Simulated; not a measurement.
AlTeCl₇: ³⁷Cl nuclear quadrupole resonance

Cell: a structure deposited in the COD whose atoms were relaxed with PBE, the cell held.

```cif
data_AlTeCl7
_symmetry_space_group_name_H-M 'P2_1/c'
_symmetry_Int_Tables_number 14
_cell_length_a 6.6000
_cell_length_b 12.6750
_cell_length_c 13.5780
_cell_angle_alpha 90.000
_cell_angle_beta 105.720
_cell_angle_gamma 90.000
loop_
_atom_site_label
_atom_site_type_symbol
_atom_site_symmetry_multiplicity
_atom_site_Wyckoff_symbol
_atom_site_fract_x
_atom_site_fract_y
_atom_site_fract_z
Al Al 4 e 0.6483 0.4567 0.2216
Te Te 4 e 0.1004 0.2531 0.1069
Cl9 Cl 4 e 0.3766 0.1278 0.2876
Cl13 Cl 4 e 0.9766 0.4200 0.2319
Cl17 Cl 4 e 0.2122 0.1284 0.0062
Cl21 Cl 4 e 0.5542 0.3940 0.3466
Cl25 Cl 4 e 0.9054 0.3481 0.9652
Cl29 Cl 4 e 0.8151 0.1540 0.1277
Cl33 Cl 4 e 0.4491 0.3932 0.0790
```

One atom of each set is listed.

Level of theory: DFT, r2SCAN, plane waves and PAW, scalar-relativistic, 500 eV cutoff, Γ-centred 5×3×3 k-points, Fermi–Dirac smearing 0.02 eV.

³⁷Cl: I = 3/2, Q = -63.93 mb (year-2017 value). Static lattice, zero field.

**Question.** Predict the zero-field ³⁷Cl lines of each site.

**Answer.** For I = 3/2 there is one line, ν = (|C_Q|/2)(1 + η²/3)^½.

```
site  atoms  V_zz (10²¹ V/m²)  C_Q (MHz)     η  line frequencies (MHz)
 Cl9      4             11.42      -17.7  0.58                    9.30
Cl13      4             12.08      -18.7  0.57                    9.84
Cl17      4              29.1      -45.1  0.05                    22.5
Cl21      4             12.56      -19.4  0.05                    9.71
Cl25      4              30.3      -46.9  0.02                    23.5
Cl29      4              29.1      -44.9  0.03                    22.5
Cl33      4             11.20      -17.3  0.60                    9.16
```

**Question.** And for ³⁵Cl (I = 3/2, Q = -81.12 mb) on Cl25?

**Answer.** C_Q scales with Q to -59.5 MHz, with lines at 29.8 MHz.

At Cl17, Cl25 and Cl29 V_zz points along its bond to Te (within 1°) in each case. At Cl21 V_zz points along its bond to Al (within 2°).

The largest force is 0.4 eV/Å, so the atoms aren't at the calculated equilibrium and relaxing them would move these values. Without spin–orbit coupling the gradients at and beside Te can be off by some per cent, at some sites by more.

The run behind this (36 atoms in its input) took 3.2 min (wall time) on 4 threads of Arm Neoverse V1. Launch command: `dft run input.yaml --threads 4 --pin off --max-ram 8192MiB --backend cpu --events-out ev --progress --plain --runs-dir out`. The host was shared, so the time is rough. The program was a development build.
